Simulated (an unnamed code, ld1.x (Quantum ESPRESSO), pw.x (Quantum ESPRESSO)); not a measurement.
# From atom to crystal: PAW potential for caesium (Cs)

```
Element                 : caesium
Generator               : ld1.x (Quantum ESPRESSO) 7.5
Type                    : PAW
Functional              : PBE
Relativity              : scalar-relativistic
Frozen core             : [Kr] 4d10
Valence charge          : 9
Reference configuration : 5s2 5p6 5d0 6s0.75 6p0.25
Partial waves           : 5s (bound): rcut 2.35, rcutus 2.95 bohr; 6s (bound): rcut 2.35, rcutus 2.95 bohr; 5p (bound): rcut 3.60, rcutus 4.20 bohr; 6p (bound): rcut 3.60, rcutus 4.20 bohr; 5d (bound, empty): rcut 3.10, rcutus 4.25 bohr; 5d channel at 0.85 Ry: rcut 3.10, rcutus 4.25 bohr
Local potential         : all-electron potential smoothed inside 3.85 bohr (lloc = -2)
Core correction         : Bessel-smoothed model core inside 2.40 bohr
Augmentation charge     : GAUSS, radius 2.00 bohr
```

Crystal test: fcc Cs in pw.x 7.5, no spin, 8³ k-points, Fermi–Dirac smearing 0.01 Ry, cutoffs 40/320 Ry. The lattice is a test structure that the element need not adopt, and mesh and smearing are coarse.

pw.x input:

```
&control
  calculation='scf', prefix='x', pseudo_dir='./', outdir='./tmp', tstress=.true., disk_io='low'
/
&system
  ibrav=0, nat=1, ntyp=1, ecutwfc=40, ecutrho=320, nbnd=12,
  occupations='smearing', smearing='fd', degauss=0.01
/
&electrons
  conv_thr=1e-09, mixing_beta=0.4, electron_maxstep=70
/
ATOMIC_SPECIES
Cs 1.0 Cs.UPF
CELL_PARAMETERS angstrom
  0.00000000 3.88797524 3.88797524
  3.88797524 0.00000000 3.88797524
  3.88797524 3.88797524 0.00000000
ATOMIC_POSITIONS crystal
Cs 0.0000 0.0000 0.0000
K_POINTS automatic
8 8 8 0 0 0
```

```bash
pw.x < Cs.scf.in > Cs.scf.out
```

**Question.** How does the run end?

**Answer.** It converges; the pressure is -0.01 GPa against -0.00 GPa from all-electron LAPW. Atomic configuration tests: test run stopped at test 4 of 7 (negative rho). The log shows:

```
     scf convergence threshold =      1.0E-09
     Exchange-correlation= SLA  PW   PBX  PBC
     number of k points=    29  Fermi-Dirac smearing, width (Ry)=  0.0100
     iteration #  1     ecut=    40.00 Ry     beta= 0.40
     total energy              =    -415.76410304 Ry
     estimated scf accuracy    <       0.07199364 Ry
     iteration #  2     ecut=    40.00 Ry     beta= 0.40
     total energy              =    -415.76216364 Ry
     estimated scf accuracy    <       0.01194716 Ry
     iteration #  3     ecut=    40.00 Ry     beta= 0.40
     total energy              =    -415.76299240 Ry
     estimated scf accuracy    <       0.00062996 Ry
     iteration #  4     ecut=    40.00 Ry     beta= 0.40
     c_bands:  1 eigenvalues not converged
     total energy              =    -415.76340842 Ry
     estimated scf accuracy    <       0.00020233 Ry
     [... 21 iterations left out ...]
     iteration # 26     ecut=    40.00 Ry     beta= 0.40
     total energy              =    -415.76354714 Ry
     estimated scf accuracy    <          2.6E-09 Ry
     iteration # 27     ecut=    40.00 Ry     beta= 0.40
     total energy              =    -415.76354714 Ry
     estimated scf accuracy    <          7.5E-09 Ry
     iteration # 28     ecut=    40.00 Ry     beta= 0.40
     total energy              =    -415.76354715 Ry
     estimated scf accuracy    <          3.3E-09 Ry
     iteration # 29     ecut=    40.00 Ry     beta= 0.40
     the Fermi energy is     1.5228 ev
!    total energy              =    -415.76354715 Ry
     estimated scf accuracy    <          1.7E-10 Ry
     smearing contrib. (-TS)   =      -0.00547585 Ry
     The total energy is F=E-TS. E is the sum of the following terms:
     one-electron contribution =     -16.31055954 Ry
     hartree contribution      =      16.90280853 Ry
     xc contribution           =      -8.43008600 Ry
     ewald contribution        =     -25.27312475 Ry
     one-center paw contrib.   =    -382.64710953 Ry
     convergence has been achieved in  29 iterations
          total   stress  (Ry/bohr**3)                   (kbar)     P=       -0.07
```

One of the runs behind this took 1.4 s on one thread of Arm Neoverse V2. The host was shared with other jobs.
